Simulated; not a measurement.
**5-layer 2H-MoSSe (2H stacking) in a perpendicular field**

What dipole does a perpendicular field induce in the 5-layer 2H-MoSSe (2H stacking)? A positive field points along +c.

Main program and level: unnamed code; plane-wave DFT, PBE-D3(BJ), built-in PAW.

### Step 1. Set-up

The cell holds 15 atoms: 5 Se, 5 Mo and 5 S. Its edges and angles: a = 3.250 Å, b = 3.250 Å, c = 89.365 Å, α = 90.0°, β = 90.0°, γ = 120.0°. Regions: layer 1: 2H-MoSSe, 3 atoms (1 Se, 1 Mo and 1 S); layer 2: 2H-MoSSe, 3 atoms (1 Se, 1 Mo and 1 S); layer 3: 2H-MoSSe, 3 atoms (1 Se, 1 Mo and 1 S); layer 4: 2H-MoSSe, 3 atoms (1 Se, 1 Mo and 1 S); layer 5: 2H-MoSSe, 3 atoms (1 Se, 1 Mo and 1 S). Vacuum lies along c.

### Step 2. Relaxation

The starting cell is a guess, so the in-plane lattice and the atoms are relaxed first, with the slab cut off from its images along the normal.

input.yaml

```yaml
crystal:
  lattice:
    - [3.25, 0.0, 0.0]
    - [-1.625, 2.8145825623, 0.0]
    - [0.0, 0.0, 89.3653568904]
  atoms:
    - { symbol: Se, position: [0.3333333333, 0.6666666667, 0.3368195579] }
    - { symbol: Mo, position: [0.0, 0.0, 0.3570558724] }
    - { symbol: S, position: [0.3333333333, 0.6666666667, 0.3747880895] }
    - { symbol: Se, position: [0.0, 0.0, 0.408917646] }
    - { symbol: Mo, position: [0.3333333333, 0.6666666667, 0.4291539605] }
    - { symbol: S, position: [0.0, 0.0, 0.4468861776] }
    - { symbol: Se, position: [0.3333333333, 0.6666666667, 0.4810157342] }
    - { symbol: Mo, position: [0.0, 0.0, 0.5012520487] }
    - { symbol: S, position: [0.3333333333, 0.6666666667, 0.5189842658] }
    - { symbol: Se, position: [0.0, 0.0, 0.5531138224] }
    - { symbol: Mo, position: [0.3333333333, 0.6666666667, 0.5733501368] }
    - { symbol: S, position: [0.0, 0.0, 0.591082354] }
    - { symbol: Se, position: [0.3333333333, 0.6666666667, 0.6252119105] }
    - { symbol: Mo, position: [0.0, 0.0, 0.645448225] }
    - { symbol: S, position: [0.3333333333, 0.6666666667, 0.6631804421] }
  periodic: [true, true, false]
kpoints:
  mp_grid: { grid: [12, 12, 1] }
hamiltonian:
  xc: pbe
  dispersion: d3bj
scf:
  occupations: { method: fermi_dirac, width: 0.05 }
  convergence: { dr2_threshold: 1.0e-09 }
relax:
  f_tol: 0.004
  max_steps: 90
  cell: {}
output:
  write_potential: true
  write_density: true
  volumetric_format: npy
```

Command:

```console
$ dft run input.yaml --threads 4 --pin off --max-ram 16384MiB --backend cpu --events-out ev --progress --plain --runs-dir out
```

Numbers of over 12 decimals in the logs are rounded to 6 here.

Log:

```text
Warning: relax.cell: scf.convergence.dr2_threshold = 1e-9 eV is looser than the 9.77883419035e-11 eV advised for a relaxation that steers and ends on the stress (1e-10 eV for each atom of the cell: 15, times the square of relax.cell.stress_2d_tol = 0.05 N/m over 39.2 Å (the atoms' height at the walk's start and 5 Å past either face), 1.277e-2 GPa, over a crystal's default 0.05). What an SCF threshold leaves in a stress goes as its square root, and in the free energy as the threshold itself, and one threshold admits the most on a small cell: [figures from the program's tests cut] Set scf.convergence.dr2_threshold to 9.77883419035e-11 eV or tighter. [rest of the remark cut]
Engine: dft, aarch64-unknown-linux-gnu
Pseudopotentials: kind: paw
Pseudopotential: Se, paw, valence charge 16, recommended cutoff 420 eV (normal), Se.paw
Pseudopotential: Mo, paw, valence charge 14, recommended cutoff 420 eV (normal), Mo.paw
Pseudopotential: S, paw, valence charge 6, recommended cutoff 420 eV (normal), S.paw
Functional definition: PBE
  parameter kappa = 0.804
  parameter beta = 0.066725
  exchange = pbe_x(kappa = kappa, mu = beta*pi^2/3)
  correlation = pbe_c(beta = beta)
Crystal: 15 atoms, lattice volume = 817.460 Å³
Basis set: ecut = 420 eV, 16295 PW (Γ), exchange–correlation on 48×48×1200 points (8 copies of the dense FFT grid, shifted against one another)
Bands: 108, of which v1, the nominal top of the filled ones, is band 90 counted from 1 (89 counted from 0)
Symmetry: 6 space group operations
Space group: P3m1 (ITA 156), of the structure as read, at distance tolerance 9.4e-5 Å
k-points: 19 of 144 (time reversal used)
Non-local potential: Se, projectors of the file, l = 0: 2, l = 1: 2, l = 2: 3, l = 3: 1
Non-local potential: Mo, projectors of the file, l = 0: 3, l = 1: 2, l = 2: 2, l = 3: 1
Non-local potential: S, projectors of the file, l = 0: 2, l = 1: 2, l = 2: 2
PAW form: soft (Blöchl's): semilocal exchange-correlation on the pseudo side does not see the compensation charge
PAW one-centre angular grid: Se, 590 points (default); XC on 64 Gauss nodes
PAW one-centre angular grid: Mo, 590 points (default); XC on 64 Gauss nodes
PAW one-centre angular grid: S, 110 points (default); XC on 64 Gauss nodes
Initial density: superposition of atomic densities (neutral atoms: chi_scale 0, normalization atom), corrected by the library's trained network
Initial wavefunctions: pseudopotential atomic-orbital guess
Functional: x = pbe(κ = 0.804, μ = 0.219515), c = pbe(β = 0.066725)
SCF iter   1: F=—  HF=-56652.957679 eV  |F-HF|=—  |Δ(HF+E_count)|=         —  Δρ=3.81e-3  dr2=2.05e0  ethr=1.77e-3  ⟨swp⟩=10.2  Hψ=11149  notcnv=0  defer=6
preconditioner: auto → LDOS  [metal: Δε(μ)=0.047 eV  Ē_g=7.405 eV  σ=0.050 eV  W_gap=0.23  n_scr=60 (ndim 8)  ℏωp=12.3 eV  f_vac=0.635  D(μ)=2.08/eV (n_scr^D=18)  β→1.0]
SCF iter   2: F=—  HF=-56653.207143 eV  |F-HF|=—  |Δ(HF+E_count)|=   2.49e-1  Δρ=7.43e-3  dr2=2.58e0  ethr=1.14e-3  ⟨swp⟩=3.4  Hψ=3332  notcnv=0  defer=118
SCF iter   3: F=—  HF=-56653.035352 eV  |F-HF|=—  |Δ(HF+E_count)|=   1.72e-1  Δρ=4.50e-3  dr2=8.91e-1  ethr=1.14e-3  ⟨swp⟩=2.6  Hψ=2493  notcnv=0  defer=118
SCF iter   4: F=—  HF=-56652.969448 eV  |F-HF|=—  |Δ(HF+E_count)|=   6.59e-2  Δρ=2.18e-3  dr2=3.91e-1  ethr=4.95e-4  ⟨swp⟩=4.2  Hψ=3694  notcnv=0  defer=122
SCF iter   5: F=—  HF=-56652.945687 eV  |F-HF|=—  |Δ(HF+E_count)|=   2.38e-2  Δρ=8.33e-4  dr2=6.47e-2  ethr=2.17e-4  ⟨swp⟩=3.2  Hψ=3185  notcnv=0  defer=116
SCF iter   6: F=—  HF=-56652.943203 eV  |F-HF|=—  |Δ(HF+E_count)|=   2.48e-3  Δρ=4.69e-4  dr2=1.27e-2  ethr=3.60e-5  ⟨swp⟩=2.9  Hψ=3124  notcnv=0  defer=116
SCF iter   7: F=—  HF=-56652.942687 eV  |F-HF|=—  |Δ(HF+E_count)|=   5.15e-4  Δρ=1.95e-4  dr2=1.69e-3  ethr=7.08e-6  ⟨swp⟩=2.7  Hψ=2557  notcnv=0  defer=116
SCF iter   8: F=—  HF=-56652.942749 eV  |F-HF|=—  |Δ(HF+E_count)|=   6.19e-5  Δρ=1.40e-4  dr2=5.86e-4  ethr=9.39e-7  ⟨swp⟩=3.0  Hψ=3280  notcnv=0  defer=116
SCF iter   9: F=—  HF=-56652.942699 eV  |F-HF|=—  |Δ(HF+E_count)|=   5.03e-5  Δρ=8.37e-5  dr2=9.47e-5  ethr=3.26e-7  ⟨swp⟩=2.8  Hψ=3069  notcnv=0  defer=116
SCF iter  10: F=—  HF=-56652.942660 eV  |F-HF|=—  |Δ(HF+E_count)|=   3.89e-5  Δρ=4.92e-5  dr2=3.86e-5  ethr=5.26e-8  ⟨swp⟩=3.0  Hψ=3204  notcnv=0  defer=116
SCF iter  11: F=—  HF=-56652.942671 eV  |F-HF|=—  |Δ(HF+E_count)|=   1.08e-5  Δρ=2.77e-5  dr2=1.76e-5  ethr=2.14e-8  ⟨swp⟩=2.7  Hψ=2791  notcnv=0  defer=116
SCF iter  12: F=—  HF=-56652.942668 eV  |F-HF|=—  |Δ(HF+E_count)|=   2.51e-6  Δρ=1.21e-5  dr2=1.40e-6  ethr=9.76e-9  ⟨swp⟩=3.1  Hψ=3142  notcnv=0  defer=116
SCF iter  13: F=—  HF=-56652.942359 eV  |F-HF|=—  |Δ(HF+E_count)|=   3.09e-4  Δρ=5.85e-6  dr2=6.51e-7  ethr=7.77e-10  ⟨swp⟩=3.2  Hψ=3726  notcnv=0  defer=117
SCF iter  14: F=—  HF=-56652.942360 eV  |F-HF|=—  |Δ(HF+E_count)|=   1.54e-7  Δρ=2.95e-6  dr2=3.15e-7  ethr=3.62e-10  ⟨swp⟩=2.8  Hψ=3106  notcnv=0  defer=117
SCF iter  15: F=—  HF=-56652.942360 eV  |F-HF|=—  |Δ(HF+E_count)|=   7.09e-8  Δρ=1.27e-6  dr2=5.98e-8  ethr=1.75e-10  ⟨swp⟩=2.9  Hψ=3451  notcnv=0  defer=117
SCF iter  16: F=—  HF=-56652.942360 eV  |F-HF|=—  |Δ(HF+E_count)|=   1.61e-9  Δρ=9.09e-7  dr2=2.96e-8  ethr=3.32e-11  ⟨swp⟩=3.0  Hψ=3258  notcnv=0  defer=117
SCF iter  17: F=—  HF=-56652.942360 eV  |F-HF|=—  |Δ(HF+E_count)|=   1.16e-9  Δρ=7.16e-7  dr2=8.21e-9  ethr=1.64e-11  ⟨swp⟩=3.1  Hψ=2975  notcnv=0  defer=117
SCF iter  18: F=—  HF=-56652.942360 eV  |F-HF|=—  |Δ(HF+E_count)|=   7.09e-9  Δρ=3.99e-7  dr2=3.27e-9  ethr=4.56e-12  ⟨swp⟩=3.3  Hψ=3298  notcnv=0  defer=117
SCF iter  19: F=-56652.942360 eV  HF=-56652.942360 eV  |F-HF|=1.63e-9  |Δ(HF+E_count)|=   1.10e-9  Δρ=2.05e-7  dr2=3.46e-10  ethr=1.00e-12  ⟨swp⟩=9.5  Hψ=15301  notcnv=0
SCF 1 converged in 19 iterations: F = -56652.942360 eV  dr2 = 3.46e-10
  greatest PAW one-centre occupation: 1.000 electrons in one spin orbital (limit 2), on the Se atom at site 6 (counted from 0), in its partial waves of l = 2
relax step   1: F+E_penalty+E_count = -56652.94235967 eV  Δ(F+E_penalty+E_count) = +0.000e0 eV  max|allowed force component| = 1.513e0 eV/Å  Δτ_max = 0.0000 Å  P = -21.361 N/m  Ω = 817.460 Å³  fix = [c, alpha, beta]  reactions: c +0.000 N/m  (19 SCF iters, accepted)
Crystal: 15 atoms, lattice volume = 799.655 Å³
Basis set: ecut = 420 eV, 15887 PW (Γ), exchange–correlation on 48×48×1200 points (8 copies of the dense FFT grid, shifted against one another)
Initial density: handed on by an earlier stage of this run
Initial wavefunctions: those handed on with the density
[...]
relax step  10: F+E_penalty+E_count = -56653.65937577 eV  Δ(F+E_penalty+E_count) = +1.490e-4 eV  max|allowed force component| = 8.159e-3 eV/Å  Δτ_max = 0.0100 Å  P = -0.005 N/m  Ω = 799.079 Å³  energy of the carried Pulay correction = +7.409e-4 eV  fix = [c, alpha, beta]  (12 SCF iters, rejected (line search))
relax step  11: F+E_penalty+E_count = -56653.65954062 eV  Δ(F+E_penalty+E_count) = -1.585e-5 eV  max|allowed force component| = 9.200e-4 eV/Å  Δτ_max = 0.0049 Å  P = +0.016 N/m  Ω = 799.009 Å³  energy of the carried Pulay correction = +7.438e-4 eV  fix = [c, alpha, beta]  reactions: c +0.000 N/m  (12 SCF iters, accepted)
Initial wavefunctions: pseudopotential atomic-orbital guess (no wavefunctions were taken with the density)
iter 1 solved again at ethr=4.37e-7 eV; its pass at ethr=3.10e-3 eV (dr2=7.87e-4 eV) is discarded
SCF iter   1: F=—  HF=-56653.659068 eV  |F-HF|=—  |Δ(HF+E_count)|=         —  Δρ=1.89e-5  dr2=4.56e-7  ethr=4.37e-7  ⟨swp⟩=6.1  Hψ=20190  notcnv=0
eigensolver tolerance schedule: the retry pair's looser diagonalisation over-reported the residual by 1725.17 of it (diagonalisation noise at 0.32 of the residual, at the tolerance the schedule requests for it); recorded, not acted on — ethr = c·dr2/N_el stays at c = 1.0e-1
preconditioner: auto → LDOS  [insulator: Δε(μ)=0.149 eV  Ē_g=7.809 eV  σ=0.050 eV  W_gap=0.62  n_scr=60 (ndim 8)  ℏωp=12.5 eV  f_vac=0.648  D(μ)=0.67/eV (n_scr^D=10)  ε∞_Penn≈3.5  β→1.0]
SCF iter   2: F=—  HF=-56653.658732 eV  |F-HF|=—  |Δ(HF+E_count)|=   3.36e-4  Δρ=4.36e-6  dr2=3.30e-7  ethr=2.53e-10  ⟨swp⟩=5.2  Hψ=7004  notcnv=0
SCF iter   3: F=—  HF=-56653.658732 eV  |F-HF|=—  |Δ(HF+E_count)|=   3.37e-8  Δρ=4.97e-6  dr2=1.32e-6  ethr=1.83e-10  ⟨swp⟩=3.1  Hψ=4298  notcnv=0  recentre
SCF iter   4: F=—  HF=-56653.658732 eV  |F-HF|=—  |Δ(HF+E_count)|=   8.00e-8  Δρ=3.09e-6  dr2=6.02e-7  ethr=1.83e-10  ⟨swp⟩=3.2  Hψ=4414  notcnv=0
SCF iter   5: F=—  HF=-56653.658732 eV  |F-HF|=—  |Δ(HF+E_count)|=   5.48e-8  Δρ=1.33e-6  dr2=5.10e-8  ethr=1.83e-10  ⟨swp⟩=2.3  Hψ=2551  notcnv=0
SCF iter   6: F=—  HF=-56653.658732 eV  |F-HF|=—  |Δ(HF+E_count)|=   6.30e-9  Δρ=5.71e-7  dr2=3.06e-9  ethr=2.83e-11  ⟨swp⟩=3.0  Hψ=3147  notcnv=0
SCF iter   7: F=-56653.658732 eV  HF=-56653.658732 eV  |F-HF|=4.13e-9  |Δ(HF+E_count)|=   3.38e-9  Δρ=3.20e-7  dr2=5.52e-10  ethr=1.00e-12  ⟨swp⟩=12.9  Hψ=18618  notcnv=0
SCF 12 converged in 7 iterations: F = -56653.658732 eV  dr2 = 5.52e-10
relax step  12: F+E_penalty+E_count = -56653.65873194 eV  Δ(F+E_penalty+E_count) = +8.087e-4 eV  max|allowed force component| = 8.702e-4 eV/Å  Δτ_max = 0.0000 Å  P = +0.023 N/m  Ω = 799.009 Å³  fix = [c, alpha, beta]  reactions: c +0.000 N/m  stress off target by 2.27e-2 N/m on what of the cell is left free  SCF on the basis re-selected at this cell (its energy is not comparable with the rows above)  (7 SCF iters)
basis re-selected at this cell: Δ(F+E_penalty+E_count) = +8.087e-4 eV, ΔP = +0.007 N/m vs the last step (what re-selecting the basis moved, of the pressure what is left beyond the Pulay correction that the steps carried, after the strain that the cell walked since its last selection, with what the two solves' SCF thresholds leave and, on support functions, any second-order correction that the steps lacked; it is no m [...]
WARN: The output density's exchange-correlation potential varies sharply where the density is thin. Do not read a vacuum level from v_tot or v_xc, or from such a field of the output density. On a cell that repeats whose density bears no net charge and no dipole along the vacuum's axis use v_es (v_loc + v_h of the components); under efield.dipole_correction with no amplitude use v_es + v_field, which holds any externa [...]
SCF converged after 7 iterations
Free energy (F): -56653.658732 eV
Harris-Foulkes:  -56653.658732 eV  (|F-HF|=4.13e-9)
Internal energy: -56653.652448 eV  (E = F + TS)
E sigma→0 (E₀):  -56653.655590 eV
Entropy (-TS):   -0.006284 eV (-0.419 meV/atom)
Fermi energy:    -4.755579 eV
--- Per-component energies (eV) ---
  E_band       = -5490.432641
  E_kinetic    = 3343.244555
  E_local      = -3992213.878379  (includes V_loc(G=0)·N_el)
  E_nonlocal   = -2121.929501
  E_hartree    = 1993616.769798
  E_xc         = -1930.498163
  E_vxc        = -2082.088907  (∫ρ·V_xc dr)
  E_paw        = -28564.075642  (= ΣΔE_a)
  E_vpaw       = 350.675947  (= ΣTr[D̂ρ^β])
  E_aug_tail   = -0.002790  (compensation charges beyond the density's cutoff)
  E_ewald      = 1971223.216183
  E_disp       = -6.498509  (pairwise vdW)
  E_smearing   = -0.006284  (= −TS)
  E_closure    = -0.000000  (closes the sum)
  Σ components = -56653.658732   (vs F -56653.658732, Δ=0.00e0)
--- Forces (eV/Å), atoms counted from 1 ---
  atom   1  Se     0.00000000    -0.00000000     0.00008048
  atom   2  Mo    -0.00000000     0.00000000     0.00000633
  atom   3  S     -0.00000000    -0.00000000     0.00013720
  atom   4  Se     0.00000000     0.00000000     0.00016941
  atom   5  Mo     0.00000000     0.00000000    -0.00002676
  atom   6  S      0.00000000     0.00000000     0.00000819
  atom   7  Se     0.00000000    -0.00000000     0.00044377
  atom   8  Mo    -0.00000000    -0.00000000    -0.00013648
  atom   9  S      0.00000000    -0.00000000    -0.00057414
  atom  10  Se     0.00000000     0.00000000     0.00049984
  atom  11  Mo     0.00000000     0.00000000    -0.00007654
  atom  12  S      0.00000000     0.00000000    -0.00087030
  atom  13  Se     0.00000000     0.00000000     0.00069251
  atom  14  Mo     0.00000000     0.00000000    -0.00015051
  atom  15  S      0.00000000    -0.00000000    -0.00020393
  max |Σ_I F_I| component: 9.44e-7 eV/Å
--- 2D stress c σ (N/m, compression-positive) ---
        0.022706      -0.000000      -0.000000
       -0.000000       0.022706      -0.000000
       -0.000000      -0.000000       0.000000
  P = ½ c Tr σ = 0.0227 N/m
--- Band table (eV; the first three rows and the last of 19) ---
  k-point 0: bands = [... 86 lower, -5.5623, -5.3505, -5.0911, -4.6967, -3.4429, -3.4429, -3.1002, -3.1002, ... 14 higher]
  k-point 1: bands = [... 86 lower, -5.6168, -5.3835, -5.2015, -4.8458, -3.5900, -3.4481, -3.3799, -3.2227, ... 14 higher]
  k-point 2: bands = [... 86 lower, -6.0258, -5.7523, -5.4991, -5.2299, -4.1388, -3.7823, -3.6192, -3.5071, ... 14 higher]
  k-point 18: bands = [... 86 lower, -5.9693, -5.6828, -5.3986, -4.9576, -4.6124, -4.2640, -3.9791, -3.7255, ... 14 higher]
  the weakly bound empty levels are not read free of the cell's end (no_gap_told)
--- Relaxed structure (11 steps of the walk, 8 accepted, 1 SCFs on fresh bases) ---
  F+E_penalty+E_count = -56653.65873194 eV   max|allowed force component| = 8.702e-4 eV/Å   (the final SCF, on the basis selected at the relaxed cell)
  cell:  # Å, volume = 799.0085 Å³
    - [3.213112, 0, 0]
    - [-1.606556, 2.782636, 0]
    - [0, 0, 89.3653568904]
  atoms:
    - { symbol: Se, position: [0.333333, 0.666667, 0.343133] }
    - { symbol: Mo, position: [0, -2.0395208157718868e-17, 0.362289] }
    - { symbol: S, position: [0.333333, 0.666667, 0.379437] }
    - { symbol: Se, position: [0, -2.0395208157718868e-17, 0.412601] }
    - { symbol: Mo, position: [0.333333, 0.666667, 0.431737] }
    - { symbol: S, position: [0, -2.0395208157718868e-17, 0.448865] }
    - { symbol: Se, position: [0.333333, 0.666667, 0.481996] }
    - { symbol: Mo, position: [0, -2.0395208157718868e-17, 0.501128] }
    - { symbol: S, position: [0.333333, 0.666667, 0.518255] }
    - { symbol: Se, position: [0, -2.0395208157718868e-17, 0.551378] }
    - { symbol: Mo, position: [0.333333, 0.666667, 0.570513] }
    - { symbol: S, position: [0, -2.039520815771887e-17, 0.587627] }
    - { symbol: Se, position: [0.333333, 0.666667, 0.620634] }
    - { symbol: Mo, position: [0, -2.0395208157718868e-17, 0.639754] }
    - { symbol: S, position: [0.333333, 0.666667, 0.656914] }
```

Wall time 20 min (4 threads of Arm Neoverse V1, shared host); peak memory 2.7 GiB.

The steps of the relaxation:

```
step  energy less that of the first step (eV)  largest force component (eV/Å)  volume (Å³)
   1                                   0.0000                          1.5128       817.46
   2                                   0.0675                          2.3425       799.66
   3                                  -0.6478                          0.3128       795.30
   4                                  -0.6758                          0.1118       802.02
   5                                  -0.7008                          0.0341       798.91
   6                                  -0.7146                          0.0638       797.93
   7                                  -0.7020                          0.0969       799.08
   8                                  -0.7170                          0.0062       798.96
   9                                  -0.7172                          0.0038       799.11
  10                                  -0.7170                          0.0082       799.08
  11                                  -0.7172                          0.0009       799.01
 12*                                  -0.7164                          0.0009       799.01
```

Relaxation steps marked * repeat the geometry before them on a plane-wave basis chosen anew for their cell, so energy and pressure can jump there. Relaxation steps 2, 7, 10 were tried and not accepted.

Forces are held to the 6 operations that the run works with; a distortion that breaks them can't arise in this run.

```
cell as run  before  after  change
      a (Å)   3.250  3.213  -1.1 %
      b (Å)   3.250  3.213  -1.1 %
```

The atoms that moved most (Å, along periodic axes as changes of fractional coordinates times the final cell, across vacuum about the mean position):

```
atom     dx     dy      dz  length
 Se1  0.000  0.000   0.564   0.564
 S15  0.000  0.000  -0.560   0.560
Mo14  0.000  0.000  -0.509   0.509
 Mo2  0.000  0.000   0.468   0.468
  S3  0.000  0.000   0.415   0.415
Se13  0.000  0.000  -0.409   0.409
 Se4  0.000  0.000   0.329   0.329
 S12  0.000  0.000  -0.309   0.309
```

This step gave:

```yaml
energy_at_zero_smearing: -56653.6556 eV
```

The lattice constant a goes from 3.250 to 3.213 Å.

(Continued in part 2 of 3.)

[Logs are printed without paths, hosts, clocks, repeated set-up lines and the standing remarks that a program may print on its own settings, such as how far it seeks lower states.]

[Hosts, paths, dates, database ids (printed as entryN), source tags and the programs' standing remarks are cut or masked in the printed files.]

[Maps of the electrostatic potential energy from the program leave out the sawtooth potential of an applied field or a dipole correction, so their vacuum need not be flat; planar profiles and work functions include it.]
